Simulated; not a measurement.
Method: DFT PBE, scalar-relativistic, plane waves, PAW. Cutoff 420 eV, Γ-centred meshes of about 0.25 Å⁻¹ or finer for metals and 0.3 Å⁻¹ for insulators (2π included), Gaussian smearing. No spin polarisation.

Temperature and zero-point effects are left out.

Two forms of SiSn7 were relaxed alike.

A.

```
CELL_PARAMETERS angstrom
6.41979 0.00000 0.00000
-3.20989 5.55970 0.00000
0.00000 0.00000 6.03666
ATOMIC_POSITIONS crystal
Si 0.00000 0.00000 0.00000
Sn 0.50000 0.00000 0.50000
Sn 0.00000 0.50000 0.50000
Sn 0.50000 0.50000 0.50000
Sn 0.00000 0.00000 0.50000
Sn 0.50000 0.00000 0.00000
Sn 0.00000 0.50000 0.00000
Sn 0.50000 0.50000 0.00000
```

B.

```
CELL_PARAMETERS angstrom
5.80601 0.00000 0.00000
0.00000 5.80601 0.00000
0.00000 0.00000 6.39681
ATOMIC_POSITIONS crystal
Si 0.00000 0.00000 0.00000
Sn 0.50000 0.00000 0.91445
Sn 0.50000 0.50000 0.75250
Sn 0.00000 0.50000 0.08555
Sn 0.50000 0.50000 0.24750
Sn 0.50000 0.00000 0.40182
Sn 0.00000 0.00000 0.50000
Sn 0.00000 0.50000 0.59818
```

Question: Which is lower in energy, and by how much?

Answer: They are level within the accuracy (2 meV/atom apart, with B the lower in these runs). A has space group P6/mmm (No. 191), 26.9 Å³/atom and no gap on its mesh; B has space group P-4m2 (No. 115), 27.0 Å³/atom and no gap. Counting Sn atoms around Si (those within 1.25 times the shortest such distance or 1.15 times the sum of covalent radii, 1.27 where that leaves under three; the shortest distance is added where it exceeds 1.18 times the sum of covalent radii), A has Si 8 from 3.0 Å and B has Si 6 from 3.0 Å. Even the lower one lies +0.16 eV/atom against the reference forms of the elements (uncorrected), so neither is stable at this level. Both come from trial cells of a structure search, whose lowest cell (P-43m, 34.4 Å³/atom) lies 94 meV/atom below the lower of the two.

The k mesh leaves some 4 meV/atom of noise in the energy of each metallic cell. Cells relaxed within their symmetry can be saddle points. Some types were kept out of the candidates beforehand, so the set may lack a known form.

Cost: 3 of the runs behind this (PBE cell relaxation; inputs of 8 atoms) needed 2 to 3.9 min of wall time each, on one thread of Intel Xeon Platinum 8259CL (Skylake/Cascade Lake). Launch command: `dft run input.yaml --threads 1 --pin off --max-ram 2560MiB --backend cpu --events-out ev --progress --plain --runs-dir out`. The hosts were shared with other jobs. The program was a development build.
